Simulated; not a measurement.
WO3: O-17 NMR of the central transition

Cell: a diffraction structure from the COD, ions relaxed with PBE at fixed cell.

Space group P6/mmm (No. 191); a = 7.2980, c = 3.8990 Å, γ = 120.00°.

```csv
site,Wyckoff,site symmetry,x,y,z
W,3f,mmm,0.5000,0.0000,0.0000
O4,3g,mmm,0.5000,0.0000,0.5000
O7,6l,mm2,0.2116,0.4231,0.0000
```

One atom of each set is listed.

The numbers come from a DFT calculation (r2SCAN, plane waves and PAW, scalar-relativistic, 500 eV cutoff, Γ-centred 5×5×8 k-points, Fermi–Dirac smearing 0.02 eV).

O-17 has I = 5/2 and Q = -25.58 mb (Pyykkö 2018); at 16.4 T its Larmor frequency is ν₀ = 94.7 MHz. Only the quadrupole interaction is simulated: positions count from each site's isotropic chemical shift, and J coupling is left out, as are shift anisotropy and dipolar coupling, which fast spinning averages.

(1) What does the O-17 spectrum (fast magic-angle spinning) show for each site?

Results:

(1) 

| site | first shell | C_Q (MHz) | η | P_Q (MHz) | δ_QIS (ppm) | breadth (kHz) |
| --- | --- | --- | --- | --- | --- | --- |
| O4 | 2 W at 1.95 Å, angle 180° | -2.95 | 0.03 | 2.95 | -5.81 | 1.19 |
| O7 | 2 W at 1.89 Å, angle 150° | -1.41 | 0.13 | 1.42 | -1.34 | 0.282 |

δ_QIS = −(ν_Q²/30ν₀²)[I(I+1) − 3/4](1 + η²/3) × 10⁶ ppm with ν_Q = 3|C_Q|/[2I(2I−1)]; it falls as 1/B₀² in ppm, and the breadth as 1/B₀ in kHz.

At O4 V_zz points along the line of its two bonds (within 1°). At O7 V_zz runs parallel to the line that joins its two neighbours (within 1°).

At this cell the r2SCAN pressure is -2.2 GPa (principal stresses up to 14 GPa in size), so it isn't the equilibrium cell of r2SCAN. The entry's cell may itself be off. Without spin–orbit coupling the gradients at and beside W can be off by some per cent, at some sites by more.

The run behind this (12 atoms in its input) needed 9.7 s on 4 threads of Arm Neoverse V2, with a peak memory of 1.1 GiB. Launch command: `dft run input.yaml --threads 4 --pin off --max-ram 8192MiB --backend cpu --events-out ev --progress --plain --runs-dir out`. The host was shared, so the time is rough. The program was a development build.
